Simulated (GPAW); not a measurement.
Crystal: TePd.

```
Pd Te
1.0
     3.63109    0.00000    0.00000
     0.00000    3.63109    0.00000
     0.00000    0.00000    3.63109
Pd Te
1 1
Direct
  0.00000 0.00000 0.00000
  0.50000 0.50000 0.50000
```

Measurements of this composition are mostly on another form, of space group No. 194.

Base run:

* Program: GPAW 26.7.0
* Functional: PBE
* Potentials or basis: GPAW PAW data sets (gpaw-data 1.2.1)
* Cutoff: 600 eV
* Basis: pw
* k mesh: 5 × 5 × 5
* Occupations: gaussian, width 0.05 eV
* Spin: collinear spin, ferromagnetic start
* Starting moments: [0.5, 0.0] μB
* Hubbard terms: Pd d U = 6 eV

Its results: band gap on the k mesh none (metal or under the smearing width); pressure -9.7 GPa; net moment 0.08 μB per cell; site moments Pd +0.07; Te +0.01 μB.

Task: The run is repeated on the same cell with these changes: functional from PBE to PBEsol; potentials or basis from GPAW PAW data sets (gpaw-data 1.2.1) to PAW data sets generated in the run's folder for this functional. What comes out?

Result: Band gap on the k mesh none (metal or under the smearing width); pressure -13.8 GPa; net moment 0.08 μB per cell; site moments Pd +0.07; Te +0.01 μB.

Caveats: the U is typed as a test and isn't derived for this compound.

Wall times with 2 atoms in the input: PBE+U single point, 14 s; PBEsol+U single point, 23 s. They ran on one thread of Intel Xeon Platinum 8488C (Sapphire Rapids). Each time covers all that its run computed. The hosts were shared with other jobs.
